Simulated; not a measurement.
# LaOF: pressure against volume ratio

Plane-wave density functional theory, PAW datasets, Gaussian smearing 0.05 eV: equation of state, the given cell scaled in volume with shape and atoms relaxed at each volume. The results are calculated, by an electronic-structure code.

The cell before it is scaled or strained (space group P4/nmm, No. 129):
```
CELL_PARAMETERS angstrom
3.98160 0.00000 0.00000
0.00000 3.98160 0.00000
0.00000 0.00000 6.02490
ATOMIC_POSITIONS crystal
La 0.50000 0.00000 0.20790
La 0.00000 0.50000 0.79210
O 0.00000 0.00000 0.00000
O 0.50000 0.50000 0.00000
F 0.50000 0.00000 0.61460
F 0.00000 0.50000 0.38540
```

Settings of every row: paw set soft_2; functional r2SCAN; spin treatment none; moment partition spheres; spin axis none; wave cutoff 500 eV; k mesh 6x6x4; symmetry use detected.

Atom hubbard u: 0 on all atoms.

```csv
row,volume ratio,V (Å³/atom),pressure (GPa),energy above given cell (meV per atom)
1,0.96,15.282,3.773,7.2
2,0.98,15.601,1.77,1.73
3,1,15.919,?,?
4,1.02,16.237,-1.562,1.59
5,1.04,16.556,-2.956,6.11
6,1.07,17.033,-4.715,17.65
```

Question: what pressure should row 3 give?

Worked fit of pressure. Take u = (V_r/V)^(2/3) − 1 with V_r = 16.237 Å³ an atom, which is twice the finite (Eulerian) strain; such expansions in the strain, on which the Birch-Murnaghan equation of state is built, carry the rest volume and the bulk modulus. The shown rows have u = 0.04124, 0.027, 0, -0.01289, -0.0314. Least squares give pressure = −1.5659 + 112.875 × u + 400.99 × u² GPa; a straight line predicts inner rows, each left out in turn, worse (root mean square 0.24 against 0.0062 GPa). The rows lie off it by 0.002, -0.004, 0.004, -0.002, 0.000. The pressure vanishes at u = 0.0132, or V = 15.92 Å³ an atom, and there the bulk modulus with shape and atoms relaxed is B = −V dP/dV = (2/3)(1 + u) dP/du = 83.4 GPa. The withheld row has u = 0.01327, so the fit gives −1.5659 + 112.875 × (0.01327) + 400.99 × (0.01327)² = 0.003 GPa.

The calculation gave 0.004 GPa. The fit lies 0.001 GPa (25 % of the value, 0.012 % of the column's range) below it, one unit of the last digit.

The other values of row 3: energy above given cell 0 meV per atom.

Wall-clock times with 6 atoms in the input, where recorded: r2SCAN single point, 25 s; r2SCAN fixed-volume relaxation (5 runs), 28 to 35 s each. They ran on 4 threads of Arm Neoverse V1. Launch command: `dft run input.yaml --threads 4 --pin off --max-ram 8192MiB --backend cpu --events-out ev --progress --plain --runs-dir out`. Each time covers all that its run computed. The hosts were shared, and the program was a development build.
